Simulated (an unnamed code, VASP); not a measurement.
## One calculation of SnGe, two programs

INCAR

```
SYSTEM = SnGe
PREC = Accurate
ENCUT = 520
EDIFF = 1E-6
ISMEAR = -1
SIGMA = 0.15
LREAL = .False.
LASPH = .True.
NELM = 100
ALGO = Normal
ISIF = 2
LWAVE = .False.
LCHARG = .False.
GGA = PE
NBANDS = 21
```

Contents of KPOINTS:

```
Automatic mesh
0
Gamma
  12 12 12
  0 0 0
```

Contents of POSCAR:

```
SnGe
1.0
    0.0000000000      2.8811000000      2.8811000000
    2.8811000000      0.0000000000      2.8811000000
    2.8811000000      2.8811000000      0.0000000000
Sn Ge
1 1
Direct
    0.0000000000      0.0000000000      0.0000000000
    0.5000000000      0.5000000000      0.5000000000
```

Input for the unnamed code:

```yaml
crystal:
  lattice:
    - [0.0, 2.8811, 2.8811]
    - [2.8811, 0.0, 2.8811]
    - [2.8811, 2.8811, 0.0]
  atoms:
    - { symbol: Sn, position: [0.0, 0.0, 0.0] }
    - { symbol: Ge, position: [0.5, 0.5, 0.5] }
basis:
  ecutwfc: 420
kpoints:
  mp_grid: { grid: [12, 12, 12] }
hamiltonian:
  xc: pbe
scf:
  occupations: { method: fermi_dirac, width: 0.15 }
output:
  forces: true
  stress: true
  eigenvalues: true
  write_density: true
  write_potential: true
  elf: true
  volumetric_format: npy
```

Alike in both runs: task single point; functional PBE; k mesh 12 × 12 × 12; occupations fermi-dirac, width 0.15 eV; no spin polarisation.

|  | VASP | unnamed code |
| --- | --- | --- |
| version | VASP 6.6.1 | unnamed code |
| potentials or method | VASP PAW PBE potentials, release 64 (Sn_d, Ge_d) | scalar-relativistic, plane waves, PAW |
| plane-wave cutoff (eV) | 520 | 420 |
| valence electrons in the cell | 28 | 28 |

|  | VASP | unnamed code | unnamed code less VASP |
| --- | --- | --- | --- |
| gap on the k mesh at the Fermi level (eV) | none | none | - |
| pressure (GPa) | 1.2 | 1.4 | +0.15 |

A gap of «none» marks a metal or a gap that the smearing closes. The functional is the same, so the differences come from potentials, cutoffs and numerics.

Run times:

|  | unnamed code | VASP |
| --- | --- | --- |
| wall time | 8.7 s | not given |
| run on | 1 thread | 1 core |
| processor | Arm Neoverse N1 | Intel Xeon Platinum 8488C (Sapphire Rapids) |
| launch command | `dft run input.yaml --threads 1 --pin off --max-ram 1228MiB --backend cpu --events-out ev --progress --plain --runs-dir out` | `mpirun -np 1 vasp_std > vasp.out` |

Each run was timed once on a shared host, so it is rough. A time includes anything else that the run computed. The unnamed code was a development build.
